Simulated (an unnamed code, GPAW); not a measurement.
LiTlS$_{2}$: PBE in single-zeta orbitals, run from Python

These are simulated results from GPAW 26.7.0, not measurements. The cell was built from a prototype and was relaxed with r2SCAN in plane waves (unnamed code). It may be hypothetical. All runs are without spin polarisation.

Space group R3m (No. 160), trigonal; conventional cell a = 4.062 Å, c = 20.060 Å, 23.88 Å³ an atom. Li is surrounded by 4 S at 2.40–2.55 Å; Tl is surrounded by 4 S at 2.41–2.63 Å; S is surrounded by 3 Li at 2.40 Å and 1 Tl at 2.41 Å; S is surrounded by 1 Li at 2.55 Å and 3 Tl at 2.63 Å.

The basis is minimal: single zeta, one radial function for each shell that the log's basis lists. It describes the filled bands fairly and the empty ones poorly.

run.py reads:

```python
import json
from ase import Atoms
from gpaw import GPAW, PW, FermiDirac

atoms = Atoms(['Li', 'Tl', 'S', 'S'],
              cell=[[2.030768, 1.172464, 6.686548], [-2.030768, 1.172464, 6.686548], [0.0, -2.344929, 6.686548]],
              scaled_positions=[[1.009414, 0.009414, 0.009414], [0.489373, 0.489373, 0.489373], [0.369058, 0.369058, 0.369058], [0.882155, 0.882155, 0.882155]],
              pbc=True)
calc = GPAW(mode='lcao', basis='sz(dzp)', h=0.2, xc='PBE', kpts={'size': (6, 6, 6), 'gamma': True},
            occupations=FermiDirac(0.02), maxiter=100, legacy_gpaw=True, txt='gpaw.txt')
atoms.calc = calc
res = {'energy': atoms.get_potential_energy(force_consistent=True)}
res['electrons'] = calc.get_number_of_electrons()
res['k'] = calc.get_ibz_k_points().tolist()
res['levels'] = [calc.get_eigenvalues(kpt=i).tolist() for i in range(len(res['k']))]
points = [[0.0, 0.0, 0.0], [-0.5, -0.5, -0.5], [-0.5, -0.187164, -0.812836], [-0.187164, 0.187164, -0.5], [0.0, 0.0, -0.5], [0.0, 0.343582, -0.343582], [-0.343582, 0.0, -0.656418], [-0.5, 0.0, -0.5]]
bands = calc.fixed_density(kpts=points, symmetry='off', txt='bands.txt')
res['points'] = [bands.get_eigenvalues(kpt=i).tolist() for i in range(len(points))]
json.dump(res, open('results.json', 'w'))
print('free energy (eV):', round(res['energy'], 5))
```

Command: `python run.py`.

The log gpaw.txt, trimmed of paths, versions and times, then the last line on the terminal. An iter line gives the energy in eV and the logarithms of the changes of orbitals (plane waves alone) and density (c: converged):

```
___ ___ ___ _ _ _
 |   |   |_  | | | |

 | | | | | . | | | |

 |__ |  _|___|_____|  26.7.0
 |___|_|

Input parameters:
  basis: sz(dzp)
  h: 0.2
  kpts: {gamma: True,
         size: (6, 6, 6)}
  maxiter: 100
  mode: lcao
  occupations: {fixmagmom: False,
                name: fermi-dirac,
                width: 0.02}
  xc: PBE

System changes: positions, numbers, cell, pbc, initial_charges, initial_magmoms

Initialize ...

species:
  Li:
    name:    Lithium
    Z:       3.0
    valence: 1
    core:    2
    charge:  0.0  # [|e|]
    compensation charges:
      type: gauss
      rc: 0.33  # [Å]
      lmax: 2
    cutoffs:
      filter: 1.91  # [Å]
      core: 2.55  # [Å]
    projectors
    | kind |    occ | energy [eV] | rcut [Å] |

    |------|--------|-------------|----------|

    |   2s |  1.000 |      -2.874 |    1.058 |

    |   2p |  0.000 |      -1.090 |    1.058 |

    |    s |        |      24.337 |    1.058 |

    LCAO basis set for Li:
      Name: sz(dzp)
      Number of radial functions: 1
      Number of spherical harmonics: 1
        l=0, rc=10.8906 Bohr: 2s-sz confined orbital
      Number of RI-basis functions 0

  Tl:
    name:    Thallium
    Z:       81.0
    valence: 13
    core:    68
    charge:  0.0  # [|e|]
    compensation charges:
      type: gauss
      rc: 0.38  # [Å]
      lmax: 2
    cutoffs:
      filter: 2.11  # [Å]
      core: 2.55  # [Å]
    projectors
    | kind |    occ | energy [eV] | rcut [Å] |

    |------|--------|-------------|----------|

    |   6s |  2.000 |      -9.493 |    1.212 |

    |   6p |  1.000 |      -2.379 |    1.270 |

    |   5d | 10.000 |     -15.517 |    1.191 |

    |    s |        |      17.718 |    1.212 |

    |    p |        |      24.832 |    1.270 |

    |    d |        |      11.695 |    1.191 |

    LCAO basis set for Tl:
      Name: sz(dzp)
      Number of radial functions: 3
      Number of spherical harmonics: 9
        l=0, rc=7.3438 Bohr: 6s-sz confined orbital
        l=1, rc=11.0312 Bohr: 6p-sz confined orbital
        l=2, rc=4.8750 Bohr: 5d-sz confined orbital
      Number of RI-basis functions 0

  S:
    name:    Sulfur
    Z:       16.0
    valence: 6
    core:    10
    charge:  0.0  # [|e|]
    compensation charges:
      type: gauss
      rc: 0.24  # [Å]
      lmax: 2
    cutoffs:
      filter: 1.77  # [Å]
      core: 1.66  # [Å]
    projectors
    | kind |    occ | energy [eV] | rcut [Å] |

    |------|--------|-------------|----------|

    |   3s |  2.000 |     -17.254 |    0.974 |

    |   3p |  4.000 |      -7.008 |    0.979 |

    |    s |        |       9.957 |    0.974 |

    |    p |        |      20.203 |    0.979 |

    |    d |        |       0.000 |    0.900 |

    LCAO basis set for S:
      Name: sz(dzp)
      Number of radial functions: 2
      Number of spherical harmonics: 4
        l=0, rc=5.5156 Bohr: 3s-sz confined orbital
        l=1, rc=6.9375 Bohr: 3p-sz confined orbital
      Number of RI-basis functions 0

Reference energy: -571963.007887  # eV

Spin-paired calculation

Convergence criteria:
 Maximum [total energy] change in last 3 cyles: 0.0005 eV / valence electron
 Maximum integral of absolute [dens]ity change: 0.0001 electrons / valence electron
 Maximum integral of absolute [eigenst]ate change: 4e-08 eV^2 / valence electron
 Maximum number of scf [iter]ations: 100
 (Square brackets indicate name in SCF output, whereas a 'c' in
 the SCF output indicates the quantity has converged.)

Symmetries present (total): 2

  ( 1  0  0)  ( 0  1  0)
  ( 0  1  0)  ( 1  0  0)
  ( 0  0  1)  ( 0  0  1)

216 k-points: 6 x 6 x 6 Monkhorst-Pack grid + [1/12,1/12,1/12]
68 k-points in the irreducible part of the Brillouin zone
       k-points in crystal coordinates                weights
   0:     0.00000000    0.00000000    0.00000000          1/216
   1:     0.00000000    0.00000000    0.16666667          2/216
   2:     0.00000000    0.00000000    0.33333333          2/216
   3:     0.00000000    0.00000000    0.50000000          1/216
   4:     0.16666667   -0.16666667    0.00000000          2/216
   5:     0.16666667   -0.16666667    0.16666667          4/216
   6:     0.16666667   -0.16666667    0.33333333          4/216
   7:     0.16666667   -0.16666667    0.50000000          2/216
   8:     0.16666667    0.00000000   -0.33333333          4/216
   9:     0.16666667    0.00000000   -0.16666667          4/216
          ...
  67:     0.50000000    0.50000000    0.50000000          1/216

Wave functions: LCAO
  Diagonalizer: Serial LAPACK
  Atomic Correction: dense with blas
  Data-type: complex

Occupation numbers: Fermi-Dirac:
  width: 0.0200  # eV

Eigensolver
   LCAO using direct dense diagonalizer

Densities:
  Coarse grid: 16*16*16 grid
  Fine grid: 32*32*32 grid
  Total Charge: 0.000000

Density mixing:
  Method: separate
  Backend: msr1
  Linear mixing parameter: 0.05
  old densities: 10
  Width of damping distribution: 1.1
  Damping of long wavelength oscillations: 20

Hamiltonian:
  XC and Coulomb potentials evaluated on a 32*32*32 grid
  Using the PBE Exchange-Correlation functional
  Interpolation: tri-quintic (5. degree polynomial)
  Poisson solver: FastPoissonSolver using
    Stencil: 12*3+1=37 point O(h^6) finite-difference Laplacian
    FFT axes: [np.int64(0), np.int64(1), np.int64(2)]
    FST axes: []

XC parameters: PBE with 2 nearest neighbor stencil

Total number of cores used: 1

Number of atoms: 4
Number of atomic orbitals: 18
Number of bands in calculation: 18
Number of valence electrons: 26
Bands to converge: occupied
Positions:
   0 Li     2.030768    1.172464    6.875389    ( 0.0000,  0.0000,  0.0000)
   1 Tl    -0.000000   -0.000000    9.816648    ( 0.0000,  0.0000,  0.0000)
   2 S      0.000000   -0.000000    7.403172    ( 0.0000,  0.0000,  0.0000)
   3 S     -0.000000   -0.000001   17.695715    ( 0.0000,  0.0000,  0.0000)

Unit cell:
           periodic     x           y           z      points  spacing
  1. axis:    yes    2.030768    1.172464    6.686548    16     0.2165
  2. axis:    yes   -2.030768    1.172464    6.686548    16     0.2165
  3. axis:    yes    0.000000   -2.344929    6.686548    16     0.2165

  Lengths:   7.085804   7.085804   7.085804
  Angles:   33.308627  33.308627  33.308630

Effective grid spacing dv^(1/3) = 0.2857

iter:   1    -8.825561        c
iter:   2    -8.585930        c -1.06
iter:   3    -7.769550        c -1.10
iter:   4    -7.742747        c -1.70
iter:   5    -7.736099        c -1.95
iter:   6    -7.734992c       c -2.56
iter:   7    -7.734938c       c -3.13
iter:   8    -7.734935c       c -3.90
iter:   9    -7.734934c       c -4.34c

Converged after 9 iterations.

Energy contributions relative to reference atoms: (reference = -571963.007887)

Kinetic:       +100.148275
Potential:      -91.920717
External:        +0.000000
XC:             -21.429352
Entropy (-ST):   -0.000537
Local:           +5.467128
SIC:             +0.000000
--------------------------
Free energy:     -7.735203
Extrapolated:    -7.734934

Showing only first 2 kpts
 Kpt  Band  Eigenvalues  Occupancy
  0    11      3.31067    1.99979
  0    12      3.47476    1.44301
  0    13      3.47492    1.43965
  0    14      8.75654    0.00000

  1    11      2.80170    2.00000
  1    12      3.32435    1.99958
  1    13      4.57711    0.00000
  1    14      8.39297    0.00000

Fermi level: 3.49380

No gap
No difference between direct/indirect transitions

free energy (eV): -7.7352
```

The gap in the log is over the mesh alone; results.json adds the listed points. PBE in single-zeta orbitals gives no gap at the points read. On the same cell, plane-wave PBE (unnamed code, 8×8×8 k points and the special points) gives a gap of 0.12 eV and r2SCAN a gap of 0.39 eV; on shared hosts these took about 15 and 39 core-seconds on the 4-atom cell. Spin-orbit coupling, left out in all these runs, can cut or reorder the gap by tenths of an eV, up to about 1 eV with Pb or Bi.

Spin-orbit coupling is left out; in compounds of Pb, Bi, Tl or Hg it can lower a gap by up to about 1 eV, split its edges or invert the bands.
